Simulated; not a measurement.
Below is a relaxed structure of ZnS. The cell was found from a structure generator's guess, not taken from experiment.

Method: DFT PBE, scalar-relativistic, plane waves, PAW. Cutoff 420 eV, Γ-centred mesh, Gaussian smearing, no spin polarisation.

```
Zn S
1.0
     3.80350    0.00000    0.00000
    -1.90175    3.29393    0.00000
     0.00000    0.00000    8.73343
Zn S
3 3
Direct
  0.00000 0.50000 0.33333
  0.50000 0.00000 0.00000
  0.50000 0.50000 0.66667
  0.50000 0.50000 0.16667
  0.00000 0.50000 0.83333
  0.50000 0.00000 0.50000
```

Formation energies are uncorrected and refer to the elements' standard structures at the same level.

(1) What space group does it have?

(2) What is its formation energy per atom?

(3) Is it a metal?

(4) From what recipe could a structure generator have reached it?

## Answers

(1) P6_422 (No. 181). Conventional cell: a = 3.803 Å, c = 8.733 Å. Zn has 4 S at 2.39 Å; S has 4 Zn at 2.39 Å.

(2) −0.634 eV/atom. It lies below the elements, which doesn't yet make it stable against other compounds or structures.

(3) No, the gap on the 12×12×4 mesh is 1.42 eV.

(4) One such recipe: 4-connected net, two elements alternating (P6_422, No. 181). Other recipes can lead to the same cell.

The last run used a 12×12×4 mesh (in the run's order of axes) for its 6-atom cell and Gaussian smearing of 0.02 eV. Kohn–Sham gaps at this level usually fall short of measured ones. The reference form of S is held partly by dispersion forces, which this level lacks. A later test with randomly moved atoms came back to the same energy, though modes that don't fit the test's cell weren't probed.

Wall time of the runs with 6 atoms in the input, where recorded: PBE single point, 2.9 s; PBE cell relaxation (2 runs), 21 to 63 s each. They ran on one thread of Arm Neoverse V2. Launch command: `dft run input.yaml --threads 1 --pin off --max-ram 2560MiB --backend cpu --events-out ev --progress --plain --runs-dir out`. Each time covers all that its run computed. The hosts were shared, so the times are rough. The program was a development build.
